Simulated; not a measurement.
Calculation for FeSb (CsCl type): DFT, PBE, norm-conserving pseudopotentials, the program's default files, scalar-relativistic. This run: the series' base cell.

The cell comes from a relaxation on PAW files under the same functional, begun from a prototype that needn't be the stable phase.

Command: `dft run input.yaml --threads 1 --pin off --max-ram 3072MiB --backend cpu --events-out ev --progress --plain --runs-dir out` It took 87 s on 1 thread of Arm Neoverse V1, with other jobs on the host, peak memory 0.66 GiB.

```yaml
crystal:
  lattice:
    - [3.1816936696, 0.0, 0.0]
    - [0.0, 3.1816936696, 0.0]
    - [0.0, 0.0, 3.1816936696]
  atoms:
    - { symbol: Fe, position: [0.0, 0.0, 0.0], spin: 2.5 }
    - { symbol: Sb, position: [0.5, 0.5, 0.5] }
magnetization:
  spin_polarized: true
kpoints:
  mp_grid: { grid: [14, 14, 14] }
scf:
  occupations: { method: fermi_dirac, width: 0.05 }
hamiltonian:
  xc: pbe
  pseudopotentials: { kind: nc }
output:
  forces: true
  stress: true
  eigenvalues: true
```

Output:

```
Engine: dft
Pseudopotentials: kind: nc
Pseudopotential: Fe, nc, valence charge 16, recommended cutoff 1224.512381 eV (normal), Fe.nc.paw
Pseudopotential: Sb, nc, valence charge 15, recommended cutoff 1088.45545 eV (normal), Sb.nc.paw
Functional definition: PBE
  parameter kappa = 0.804
  parameter beta = 0.06672455060314922
  exchange = pbe_x(kappa = kappa, mu = beta*pi^2/3)
  correlation = pbe_c(beta = beta)
Crystal: 2 atoms, lattice volume = 32.209 Å³
Basis set: ecut = 1224.512381 eV, 3119 PW (Γ), exchange–correlation on 80×80×80 points (8 copies of the dense FFT grid, shifted against one another)
Bands: 21, of which v1, the nominal top of the filled ones, is band 16 counted from 1 (15 counted from 0)
Symmetry: 48 space group operations
Space group: Pm-3m (ITA 221), of the structure as read, at distance tolerance 3.2e-5 Å
Magnetic group: BNS 221.92 (UNI 1594), of the structure as read, at distance tolerance 3.2e-5 Å
k-points: 120 of 2744
Non-local potential: Fe, projectors of the file, l = 0: 2, l = 1: 2, l = 2: 2
Non-local potential: Sb, projectors of the file, l = 0: 3, l = 1: 3, l = 2: 2, l = 3: 2
Initial density: superposition of atomic densities (chi_scale 0.1, normalization cell)
Starting moments: Σ|m| = 2.5 μB on 1 of 2 sites
Initial wavefunctions: pseudopotential atomic-orbital guess
Functional: x = pbe(κ = 0.804, μ = 0.2195149727645171), c = pbe(β = 0.06672455060314922)
SCF iter   1: F=—  HF=-6119.430670 eV  |F-HF|=—  |Δ(HF+E_count)|=         —  Δρ=1.37e-1 (↑5.97e-2 ↓1.37e-1)  dr2=8.34e0  dr2_m=1.73e0  M=1.327 μB ∫|m|=1.542 μB  β_m=0.30  ethr=3.10e-3  ⟨swp⟩=9.3  Hψ=31466  notcnv=0
preconditioner: auto → none  [metal: Δε(μ)=0.012 eV  Ē_g=19.089 eV  σ=0.050 eV  W_gap=0.06  n_scr=6 (ndim 8)  ℏωp=31.4 eV  f_vac=0.000  D(μ)=1.90/eV (n_scr^D=18)  sad-step TF]
SCF iter   2: F=—  HF=-6118.580248 eV  |F-HF|=—  |Δ(HF+E_count)|=   8.50e-1  Δρ=6.21e-2 (↑6.21e-2 ↓3.15e-2)  dr2=3.92e-1  dr2_m=5.66e-1  M=1.599 μB ∫|m|=1.844 μB  β_m=0.30  ethr=3.10e-3  ⟨swp⟩=4.6  Hψ=14408  notcnv=0  defer=153
spin-set hold released at iteration 2 (site moments show no strong build): the magnetisation degrees of freedom join the quasi-Newton model from the next iteration; the mixer history was kept
SCF iter   3: F=—  HF=-6118.485839 eV  |F-HF|=—  |Δ(HF+E_count)|=   9.44e-2  Δρ=3.96e-2 (↑3.96e-2 ↓2.50e-2)  dr2=9.29e-2  dr2_m=2.88e-1  M=1.582 μB ∫|m|=1.850 μB  β_m=0.18  ethr=1.26e-3  ⟨swp⟩=4.1  Hψ=11468  notcnv=0  defer=130
SCF iter   4: F=—  HF=-6118.475716 eV  |F-HF|=—  |Δ(HF+E_count)|=   1.01e-2  Δρ=1.96e-2 (↑1.96e-2 ↓1.78e-2)  dr2=8.93e-3  dr2_m=9.99e-2  M=1.538 μB ∫|m|=1.834 μB  β_m=0.39  ethr=3.00e-4  ⟨swp⟩=4.5  Hψ=13820  notcnv=0  defer=130
SCF iter   5: F=—  HF=-6118.492939 eV  |F-HF|=—  |Δ(HF+E_count)|=   1.72e-2  Δρ=7.38e-3 (↑3.70e-3 ↓7.38e-3)  dr2=4.82e-3  dr2_m=8.60e-3  M=1.407 μB ∫|m|=1.750 μB  β_m=0.71  ethr=2.88e-5  ⟨swp⟩=4.3  Hψ=13734  notcnv=0  defer=129
SCF iter   6: F=—  HF=-6118.495536 eV  |F-HF|=—  |Δ(HF+E_count)|=   2.60e-3  Δρ=6.20e-3 (↑2.92e-3 ↓6.20e-3)  dr2=3.77e-3  dr2_m=6.01e-3  M=1.357 μB ∫|m|=1.698 μB  β_m=0.83  ethr=1.56e-5  ⟨swp⟩=2.8  Hψ=8510  notcnv=0  defer=129
SCF iter   7: F=—  HF=-6118.501027 eV  |F-HF|=—  |Δ(HF+E_count)|=   5.49e-3  Δρ=3.07e-3 (↑1.68e-3 ↓3.07e-3)  dr2=1.19e-3  dr2_m=1.48e-3  M=1.202 μB ∫|m|=1.521 μB  β_m=0.92  ethr=1.22e-5  ⟨swp⟩=3.5  Hψ=12155  notcnv=0  defer=129
SCF iter   8: F=—  HF=-6118.502232 eV  |F-HF|=—  |Δ(HF+E_count)|=   1.21e-3  Δρ=8.55e-4 (↑6.82e-4 ↓8.55e-4)  dr2=4.85e-5  dr2_m=1.60e-4  M=1.113 μB ∫|m|=1.402 μB  β_m=0.96  ethr=3.84e-6  ⟨swp⟩=3.9  Hψ=13221  notcnv=0  defer=116
SCF iter   9: F=—  HF=-6118.502323 eV  |F-HF|=—  |Δ(HF+E_count)|=   9.08e-5  Δρ=4.13e-4 (↑1.26e-4 ↓4.13e-4)  dr2=6.45e-5  dr2_m=1.68e-5  M=1.117 μB ∫|m|=1.400 μB  β_m=0.95  ethr=1.56e-7  ⟨swp⟩=4.0  Hψ=12954  notcnv=0  defer=102
SCF iter  10: F=—  HF=-6118.502380 eV  |F-HF|=—  |Δ(HF+E_count)|=   5.68e-5  Δρ=8.00e-4 (↑4.89e-4 ↓8.00e-4)  dr2=5.33e-4  dr2_m=8.92e-6  M=1.111 μB ∫|m|=1.391 μB  β_m=0.95  ethr=1.56e-7  ⟨swp⟩=3.6  Hψ=11163  notcnv=0  defer=102
SCF iter  11: F=—  HF=-6118.502320 eV  |F-HF|=—  |Δ(HF+E_count)|=   5.95e-5  Δρ=5.44e-5 (↑5.44e-5 ↓5.34e-5)  dr2=5.91e-8  dr2_m=8.38e-7  M=1.110 μB ∫|m|=1.391 μB  β_m=0.97  ethr=1.56e-7  ⟨swp⟩=4.3  Hψ=11862  notcnv=0  defer=102
SCF iter  12: F=—  HF=-6118.502321 eV  |F-HF|=—  |Δ(HF+E_count)|=   5.93e-7  Δρ=2.09e-5 (↑1.99e-5 ↓2.09e-5)  dr2=3.58e-8  dr2_m=1.15e-7  M=1.112 μB ∫|m|=1.394 μB  β_m=0.87  ethr=1.91e-10  ⟨swp⟩=15.7  Hψ=34736  notcnv=0
SCF iter  13: F=-6118.502321 eV  HF=-6118.502321 eV  |F-HF|=4.91e-11  |Δ(HF+E_count)|=   7.45e-8  Δρ=3.34e-6 (↑2.80e-6 ↓3.34e-6)  dr2=8.84e-10  dr2_m=2.61e-9  M=1.112 μB ∫|m|=1.394 μB  ethr=1.15e-10  ⟨swp⟩=6.1  Hψ=19381  notcnv=0
SCF 1 converged in 13 iterations: F = -6118.502321 eV  dr2 = 8.84e-10
SCF converged after 13 iterations
Magnetization: 1.1119 μB (16.0559 up, 14.9441 down)
Absolute magnetization: 1.3937 μB (∫|ρ↑−ρ↓|)
Spin contamination: 0.0495 ħ² per cell (⟨S²⟩ above its minimum at these occupations)
Per-site moments (μB) at R_I (Å): [(1.2491547635724587, 1.1366138622851647), (-0.0446523074008, 1.1366138622851647)]
Free energy (F): -6118.502321 eV
Harris-Foulkes:  -6118.502321 eV  (|F-HF|=4.91e-11)
Internal energy: -6118.488049 eV  (E = F + TS)
E sigma→0 (E₀):  -6118.495185 eV
Entropy (-TS):   -0.014272 eV (-7.136 meV/atom)
Fermi energy:    17.310503 eV
--- Per-component energies (eV) ---
  E_band       = -291.144992
  E_kinetic    = 3156.880441
  E_local      = -3767.526222  (includes V_loc(G=0)·N_el)
  E_nonlocal   = -1634.163898
  E_hartree    = 1431.771227
  E_xc         = -1346.140342
  E_vxc        = -909.876683  (∫ρ·V_xc dr)
  E_ewald      = -3959.309256
  E_smearing   = -0.014272  (= −TS)
  E_closure    = 0.000000  (closes the sum)
  Σ components = -6118.502321   (vs F -6118.502321, Δ=0.00e0)
--- Forces (eV/Å), atoms counted from 1 ---
  atom   1  Fe    -0.00000000     0.00000000     0.00000000
  atom   2  Sb     0.00000000    -0.00000000    -0.00000000
  max |Σ_I F_I| component: 2.67e-28 eV/Å
--- Stress (GPa, compression-positive) ---
        0.064474       0.000000      -0.000000
        0.000000       0.064474       0.000000
       -0.000000       0.000000       0.064474
  P = ⅓ Tr σ = 0.0645 GPa (0.645 kbar)
--- Band table (eV; the first three rows and the last of 240) ---
  k-point 0 ↑: bands = ["-69.7650", "-35.8850", "-35.8850", "-35.8850", "-12.0903", "-12.0903", "-11.9503", "-11.9503", "-11.9503", "3.7294", "14.6306", "14.6306", "16.4086", "16.4086", "16.4086", "18.4755", "18.4755", "18.4755", "23.4696", "24.6595", "24.6595"]
  k-point 1 ↑: bands = ["-69.7649", "-35.8859", "-35.8849", "-35.8849", "-12.0900", "-12.0840", "-11.9520", "-11.9520", "-11.9501", "3.8049", "14.5488", "14.6431", "16.2986", "16.2986", "16.4088", "17.9595", "18.6684", "18.6684", "23.7464", "24.6661", "25.1755"]
  k-point 2 ↑: bands = ["-69.7648", "-35.8885", "-35.8848", "-35.8848", "-12.0891", "-12.0663", "-11.9570", "-11.9570", "-11.9495", "4.0297", "14.1839", "14.6786", "16.0534", "16.0534", "16.4092", "17.0724", "19.1620", "19.1620", "23.9951", "24.6858", "26.7629"]
  k-point 119 ↓: bands = ["-68.5591", "-34.6392", "-34.6392", "-34.6392", "-12.0384", "-12.0384", "-12.0384", "-11.8950", "-11.8950", "11.4556", "12.5124", "12.5124", "12.5124", "18.2793", "18.2793", "18.9531", "18.9531", "18.9531", "20.0867", "20.0867", "20.0867"]
```

Next run (volume at 0.68 of the series' base cell), as changes to the input before:

```diff
   lattice:
-    - [3.1816936696, 0.0, 0.0]
-    - [0.0, 3.1816936696, 0.0]
-    - [0.0, 0.0, 3.1816936696]
+    - [2.7978730268, 0.0, 0.0]
+    - [0.0, 2.7978730268, 0.0]
+    - [0.0, 0.0, 2.7978730268]
   atoms:
```

Results part of the output:

```
SCF 1 converged in 11 iterations: F = -6115.805178 eV  dr2 = 3.58e-9
SCF converged after 11 iterations
Magnetization: 0.8545 μB (15.9273 up, 15.0727 down)
Absolute magnetization: 0.9157 μB (∫|ρ↑−ρ↓|)
Spin contamination: 0.0141 ħ² per cell (⟨S²⟩ above its minimum at these occupations)
Per-site moments (μB) at R_I (Å): [(0.8674935865618807, 0.9994995110809746), (0.004165719352221788, 0.9994995110809746)]
Free energy (F): -6115.805178 eV
Harris-Foulkes:  -6115.805178 eV  (|F-HF|=3.16e-9)
Internal energy: -6115.799925 eV  (E = F + TS)
E sigma→0 (E₀):  -6115.802551 eV
Entropy (-TS):   -0.005253 eV (-2.627 meV/atom)
Fermi energy:    27.570228 eV
--- Per-component energies (eV) ---
  E_band       = -15.366950
  E_kinetic    = 3189.006835
  E_local      = -2971.868600  (includes V_loc(G=0)·N_el)
  E_nonlocal   = -1638.522164
  E_hartree    = 1165.432911
  E_xc         = -1357.389691
  E_vxc        = -924.851837  (∫ρ·V_xc dr)
  E_ewald      = -4502.459216
  E_smearing   = -0.005253  (= −TS)
  E_closure    = 0.000000  (closes the sum)
  Σ components = -6115.805178   (vs F -6115.805178, Δ=0.00e0)
--- Forces (eV/Å), atoms counted from 1 ---
  atom   1  Fe    -0.00000000     0.00000000     0.00000000
  atom   2  Sb     0.00000000    -0.00000000    -0.00000000
  max |Σ_I F_I| component: 8.14e-28 eV/Å
--- Stress (GPa, compression-positive) ---
      123.090434      -0.000000      -0.000000
       -0.000000     123.090434       0.000000
        0.000000      -0.000000     123.090434
  P = ⅓ Tr σ = 123.0904 GPa (1230.904 kbar)
--- Band table (eV; the first three rows and the last of 240) ---
  k-point 0 ↑: bands = ["-60.0241", "-26.1940", "-26.1940", "-26.1940", "-3.3564", "-3.3564", "-2.8483", "-2.8483", "-2.8483", "9.6581", "22.8544", "22.8544", "26.0044", "26.0044", "26.0044", "28.8389", "28.8389", "28.8389", "36.5062", "36.5062", "39.3491"]
  k-point 1 ↑: bands = ["-60.0237", "-26.1991", "-26.1937", "-26.1937", "-3.3545", "-3.3348", "-2.8544", "-2.8544", "-2.8472", "9.7659", "22.7501", "22.8664", "25.7934", "25.7934", "25.9992", "28.3330", "29.1679", "29.1679", "36.4699", "36.8747", "39.7794"]
  k-point 2 ↑: bands = ["-60.0226", "-26.2135", "-26.1929", "-26.1929", "-3.3492", "-3.2743", "-2.8716", "-2.8716", "-2.8444", "10.0884", "22.3340", "22.9003", "25.3427", "25.3427", "25.9846", "27.3609", "29.9744", "29.9744", "36.3624", "37.3489", "41.2578"]
  k-point 119 ↓: bands = ["-59.1446", "-25.3839", "-25.3839", "-25.3839", "-3.1279", "-3.1279", "-3.1279", "-2.6280", "-2.6280", "19.6960", "19.6960", "19.6960", "23.2025", "27.9362", "27.9362", "28.8136", "28.8136", "28.8136", "31.2581", "31.2581", "31.2581"]
```

Next run (volume at 0.43 of the series' base cell), as changes to the input before:

```diff
   lattice:
-    - [2.7978730268, 0.0, 0.0]
-    - [0.0, 2.7978730268, 0.0]
-    - [0.0, 0.0, 2.7978730268]
+    - [2.401492211, 0.0, 0.0]
+    - [0.0, 2.401492211, 0.0]
+    - [0.0, 0.0, 2.401492211]
   atoms:
```

Results part of the output:

```
WARN: the starting moments were not kept: the SCF closed with an absolute magnetisation of 1.8e-6 μB, where they sum to 2.5 μB in size (1 site). That is at most 0.1 of that sum. Measured as dr2_m measures the in/out step, that magnetisation stands 2.5e-12 eV from none, at or under the dr2_threshold of 1.0e-7 eV: it is no larger than a step whose dr2_m would equal this threshold. The system may hold no moment; this SCF shows only that its start led to no more than that. To try another start: raise the starting moments (crystal.atoms[].spin, magnetization.per_species, magnetization.initial_magnetization, or on a non-collinear deck that types none of these the spinor_matrix: blocks that start its atoms; where the total moment is fixed, keep their sum and leave initial_magnetization as it is; typed ones take the place of any that the run laid by itself, positive ones on a crystal's lanthanoids without a Hubbard term where scf.initial_density.shell_occupations: [] is typed) or, if the notice of its spin-set hold's release reads "site moments contracting" or "site moments show no strong build", lengthen the hold (scf.mixing.spin_hold: { on: { confirm: 4 } }). Each may lead to a state that holds a moment. A second SCF, from the converged charge density, with the starting moments and any scf.initial_density.shell_occupations laid on it anew, would have followed, and was not run: the deck does not ask for one (magnetization.retry_lost_moments is false, the default). To let it run, set magnetization.retry_lost_moments: true and run the deck again, where that key's refused combinations let it; where memory then withholds it, that run's warning says so.
SCF 1 converged in 16 iterations: F = -6098.398156 eV  dr2 = 9.23e-12
SCF converged after 16 iterations
Magnetization: -0.0000 μB (15.5000 up, 15.5000 down)
Absolute magnetization: 0.0000 μB (∫|ρ↑−ρ↓|)
Spin contamination: 0.0000 ħ² per cell (⟨S²⟩ above its minimum at these occupations)
Per-site moments (μB) at R_I (Å): [(-1.1830602595618614e-6, 0.8578982204580395), (1.1781687336602058e-7, 0.8578982204580395)]
Free energy (F): -6098.398156 eV
Harris-Foulkes:  -6098.398156 eV  (|F-HF|=3.64e-12)
Internal energy: -6098.390543 eV  (E = F + TS)
E sigma→0 (E₀):  -6098.394349 eV
Entropy (-TS):   -0.007613 eV (-3.806 meV/atom)
Fermi energy:    45.017345 eV
--- Per-component energies (eV) ---
  E_band       = 452.641126
  E_kinetic    = 3288.505870
[... lines left out ...]
  E_closure    = -0.000000  (closes the sum)
  Σ components = -6098.398156   (vs F -6098.398156, Δ=0.00e0)
--- Forces (eV/Å), atoms counted from 1 ---
  atom   1  Fe    -0.00000000    -0.00000000    -0.00000000
  atom   2  Sb     0.00000000    -0.00000000    -0.00000000
  max |Σ_I F_I| component: 2.78e-28 eV/Å
--- Stress (GPa, compression-positive) ---
      769.222117       0.000000       0.000000
       -0.000000     769.222117       0.000000
        0.000000       0.000000     769.222117
  P = ⅓ Tr σ = 769.2221 GPa (7692.221 kbar)
--- Band table (eV; the first three rows and the last of 240) ---
  k-point 0 ↑: bands = ["-43.1569", "-9.4121", "-9.4121", "-9.4121", "10.1436", "10.1436", "12.0756", "12.0756", "12.0756", "21.0213", "37.2135", "37.2135", "42.5877", "42.5877", "42.5877", "47.3662", "47.3662", "47.3662", "58.2786", "58.2786", "59.7708"]
  k-point 1 ↑: bands = ["-43.1529", "-9.4462", "-9.4120", "-9.4120", "10.1546", "10.2194", "12.0587", "12.0587", "12.0808", "21.1908", "37.1517", "37.1796", "42.1816", "42.1816", "42.5538", "46.8684", "47.9368", "47.9368", "57.9279", "58.4518", "59.9569"]
  k-point 2 ↑: bands = ["-43.1418", "-9.5412", "-9.4120", "-9.4120", "10.1854", "10.4329", "12.0118", "12.0118", "12.0955", "21.6957", "36.8732", "37.0842", "41.3184", "41.3184", "42.4593", "45.7639", "49.3001", "49.3001", "57.2123", "58.6431", "60.2385"]
  k-point 119 ↓: bands = ["-42.9529", "-9.9547", "-9.9547", "-9.9547", "11.2700", "11.2700", "11.2700", "12.8532", "12.8532", "32.2197", "32.2197", "32.2197", "44.2780", "44.3199", "44.3199", "47.4651", "47.4651", "47.4651", "50.6571", "50.6571", "50.6571"]
```

Other magnetic orders may lie lower. Spin–orbit coupling is left out, which matters for the heavy atoms. The norm-conserving files are those that the library serves for this functional.
